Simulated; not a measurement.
Computed with DFT PBE, scalar-relativistic, plane waves, PAW. Settings: cutoff 420 eV, Γ-centred meshes spaced at most about 0.3 Å⁻¹ (2π included), Gaussian smearing. No spin polarisation.

Temperature and zero-point effects are left out.

Two forms of Sc2GaN3 were relaxed alike.

A.

```
CELL_PARAMETERS angstrom
-1.57773 1.57773 6.63662
1.57773 -1.57773 6.63662
1.57773 1.57773 -6.63662
ATOMIC_POSITIONS crystal
Sc 0.66307 0.66307 0.00000
Sc 0.33692 0.33692 0.00000
Ga 0.00000 0.00000 0.00000
N 0.83592 0.83592 0.00000
N 0.50000 0.50000 0.00000
N 0.16408 0.16408 0.00000
```

B.

```
CELL_PARAMETERS angstrom
3.15631 0.00000 0.00000
-1.57815 2.73344 0.00000
0.00000 0.00000 7.57642
ATOMIC_POSITIONS crystal
Sc 0.33333 0.66667 0.67333
Sc 0.66667 0.33333 0.32667
Ga 0.00000 0.00000 0.00000
N 0.66667 0.33333 0.84194
N 0.00000 0.00000 0.50000
N 0.33333 0.66667 0.15806
```

Task: Which arrangement of the elements on these sites is preferred, and by what margin?

Result: B is lower, by 24 meV/atom. The two share one framework of sites and differ in which element sits where. A has Sc and Ga ordered on rock salt sites, space group I4/mmm (No. 139), 11.0 Å³/atom and a gap of 0.48 eV on its mesh; B has Sc and Ga ordered on rock salt sites, space group P-3m1 (No. 164), 10.9 Å³/atom and a gap of 0.84 eV. Counting N atoms around Ga and Sc (those within 1.25 times the shortest such distance or 1.15 times the sum of covalent radii), A and B both have Sc 6, Ga 6. In A, Sc has 6 N at 2.16–2.29 Å and 4 Ga at 3.11 Å; around Ga lie 6 N at 2.18–2.23 Å and 8 Sc at 3.11 Å; N on a site of symmetry 4mm is surrounded by 1 Ga at 2.18 Å and 5 Sc at 2.23–2.29 Å; 1 more site not described. In B, Sc has 6 N at 2.23–2.25 Å and 3 Ga at 3.07 Å; around Ga lie 6 N at 2.18 Å and 6 Sc at 3.07 Å; N on a site of symmetry 3m is surrounded by 3 Ga at 2.18 Å and 3 Sc at 2.23 Å; 1 more site not described. Both come from invented guesses.

Kohn–Sham gaps at this level usually fall short of measured ones. Cells relaxed within their symmetry can be saddle points.
